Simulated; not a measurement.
Level of theory: DFT PBE, scalar-relativistic, plane waves, PAW. Cutoff 420 eV, Γ-centred meshes of about 0.25 Å⁻¹ or finer for metals and 0.3 Å⁻¹ for insulators (2π included), Gaussian smearing. No spin polarisation.

Temperature and zero-point effects are left out.

Compare these two cells of BiO4, each relaxed at this level.

A.

```
Bi O
1.0
     5.00403    0.00000    0.00000
     0.00000    5.00403    0.00000
     0.00000    0.00000    6.28529
Bi O
2 8
Direct
  0.50000 0.50000 0.00000
  0.00000 0.00000 0.00000
  0.59817 0.90183 0.21123
  0.90183 0.40183 0.21123
  0.09817 0.40183 0.78877
  0.90183 0.59817 0.78877
  0.59817 0.09817 0.78877
  0.40183 0.90183 0.78877
  0.40183 0.09817 0.21123
  0.09817 0.59817 0.21123
```

B.

```
Bi O
1.0
    -2.13083    2.13083    3.86963
     2.13083   -2.13083    3.86963
     2.13083    2.13083   -3.86963
Bi O
1 4
Direct
  0.00000 0.00000 0.00000
  0.83920 0.33920 0.50000
  0.66080 0.16079 0.50000
  0.16079 0.66080 0.50000
  0.33920 0.83920 0.50000
```

**Question.** Which would you expect to be lower, and how large is the difference?

**Answer.** B is lower, by 10 meV/atom. A has space group P4/nbm (No. 125), 15.7 Å³/atom and no gap on its mesh; B has space group I4/mmm (No. 139), 14.1 Å³/atom and no gap. A and B both hold O–O pairs. In A, around Bi lie 8 O at 2.46 Å; around O lie 1 O at 1.39 Å and 2 Bi at 2.46 Å. In B, Bi has 8 O at 2.47 Å; O is surrounded by 1 O at 1.38 Å and 2 Bi at 2.47 Å. Both come from trial cells of a structure search.

For metals, differences of a few meV/atom aren't resolved. No dispersion correction is applied, so the spacing and binding between layers, chains or molecules are poorly described (P4/nbm), and this can change margins and order among such cells. These runs have no spin–orbit coupling, which can matter for Bi. In I4/mmm an odd number of electrons in the primitive cell allows no gap without spin; a larger cell or a magnetic state could open one. A magnetic state wasn't ruled out in cells without spin, among them I4/mmm. With atoms moved at random, A and B came back.

Wall times, where recorded: PBE cell relaxation (2 runs, 5 to 10 atoms), 36 s to 3.6 min each on one thread; PBE phonon run, 3.5 min on 3 threads. They ran on Intel Xeon 6975P-C (Granite Rapids). Launch command of the longest: `dft run input.yaml --threads 1 --pin off --max-ram 2560MiB --backend cpu --events-out ev --progress --plain --runs-dir out`. Each time covers all that its run computed. The hosts were shared with other jobs. The program was a development build.
